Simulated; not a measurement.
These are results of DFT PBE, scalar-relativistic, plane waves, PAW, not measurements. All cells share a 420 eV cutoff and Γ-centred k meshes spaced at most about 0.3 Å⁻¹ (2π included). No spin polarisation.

Each guess is relaxed in cell and atoms at zero pressure, on a coarse mesh first where it starts far from rest and then on a converged one. The steps can't lower the symmetry of the start, but it can rise. Energies are static (0 K, no zero-point motion).

Two unrelaxed guesses for Zr2TiO6:

A. (collinear spin from parallel moments)

```xyz
9
Lattice="3.6419 0.0000 0.0000 -1.8210 3.1540 0.0000 0.0000 0.0000 8.9209" Properties=species:S:1:pos:R:3 pbc="T T T"
Zr    1.8210    1.0513    7.4340
Zr    0.0000    2.1027    1.4868
Ti    0.0000    0.0000    4.4604
O     0.0000    0.0000    6.6906
O     0.0000    2.1027    3.7171
O     1.8210    1.0513    0.7434
O     1.8210    1.0513    5.2038
O     0.0000    0.0000    2.2302
O     0.0000    2.1027    8.1775
```

B. (collinear spin from parallel moments)

```xyz
9
Lattice="4.0474 -2.3368 0.0000 4.0474 2.3368 0.0000 0.0000 0.0000 5.4173" Properties=species:S:1:pos:R:3 pbc="T T T"
Zr    1.8335    1.0586    1.8057
Zr    2.2139   -1.2782    3.6115
Ti    4.0474    0.2197    0.0000
O     4.4724   -0.6753    1.1647
O     6.4434   -0.4627    2.9704
O     5.2737    1.1380    4.7762
O     3.6224   -0.6753    4.2525
O     1.6513   -0.4627    2.4468
O     2.8210    1.1380    0.6410
```

Problem. Do they relax into the same structure? If not, which is lower?

Solution. No. A ends lower, by 6 meV/atom. A: P-3m1 at 11.4 Å³/atom → P-3m1 at 10.6 Å³/atom; B: C2 at 11.4 Å³/atom → C2 at 23.6 Å³/atom. Counting O atoms around Ti and Zr (those within 1.25 times the shortest such distance or 1.15 times the sum of covalent radii, 1.27 where that leaves under three), the end of A has Zr 8, Ti 8 and the end of B has Zr 4, Ti 4. End of A. Conventional cell: a = 3.578 Å, c = 8.595 Å. Around Zr lie 8 O at 2.17–2.27 Å and 3 Ti at 3.47 Å; around Ti lie 2 O at 2.03 Å, 6 O at 2.15 Å and 6 Zr at 3.47 Å; around O on its first site lie 3 Ti at 2.15 Å, 1 Zr at 2.17 Å and 6 O at 2.40–2.51 Å; 2 more sites not described. End of B. Conventional cell: a = 10.365 Å, b = 6.156 Å, c = 6.668 Å, β = 90.2°. Around Zr lie 4 O at 1.96–1.97 Å; Ti is surrounded by 4 O at 1.82 Å; O on its first site has 1 Ti at 1.82 Å and 1 Zr at 1.97 Å; 2 more sites not described.

Shaken at random and relaxed again, the end of A falls into a cell with Zr and Ti ordered on fluorite sites, space group C2 (No. 5), 10 meV/atom lower, so it is a saddle point or a shallow minimum. Shaken at random and relaxed again, the end of B came back. Neither end is the lowest form computed: that has space group C2 (No. 5) and lies 68 meV/atom below the better end. Some types were kept out of the candidates beforehand, so the set may lack a known form.
